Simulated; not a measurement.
## Be3ZnSe4: rattling a relaxed structure

The cell was found from a structure generator's guess, not taken from experiment.

Level of theory: DFT PBE, scalar-relativistic, plane waves, PAW. Settings: cutoff 420 eV, Γ-centred mesh 6×6×2 on the computed 8-atom cell, Gaussian smearing of 0.02 eV; no spin polarisation.

The cell below (8 atoms, space group P3m1 (No. 156)) is relaxed within its symmetry.

```
Be Zn Se
1.0
     3.74725    0.00000    0.00000
    -1.87363    3.24522    0.00000
     0.00000    0.00000   12.41168
Be Zn Se
3 1 4
Direct
  0.33333 0.66667 0.01254
  0.33333 0.66667 0.49281
  0.66667 0.33333 0.25312
  0.66667 0.33333 0.75621
  0.33333 0.66667 0.19393
  0.33333 0.66667 0.67293
  0.66667 0.33333 0.43433
  0.66667 0.33333 0.95414
```

For the test it was strained at random (σ = 1.5 % a component), the atoms were moved at random (σ = 0.15 Å), and all was relaxed again on a coarse 6×6×1 mesh (in the run’s order of axes) with 0.10 eV smearing, with no symmetry imposed.

Task: Is the structure stable against such a distortion?

Result: It returns, within 1 meV/atom of the unmoved cell on that mesh and with the same symmetry when read at 0.1 Å. So it is stable against the distortions that fit this cell and that this random move excites. Modes that don't fit the cell aren't tested. Another cell of Be3ZnSe4 relaxed alike, in P-4m2, lies 20 meV/atom lower, so this cell isn't the stable form at this level.

Wall time of the runs with 8 atoms in the input, where recorded: PBE single point, 2.6 s; PBE cell relaxation (3 runs), 10 to 43 s each. They ran on one thread of Intel Xeon 6975P-C (Granite Rapids). Launch command: `dft run input.yaml --threads 1 --pin off --max-ram 2560MiB --backend cpu --events-out ev --progress --plain --runs-dir out`. The times give a sense of scale, and aren't a controlled comparison. The hosts were shared, and the program was a development build.
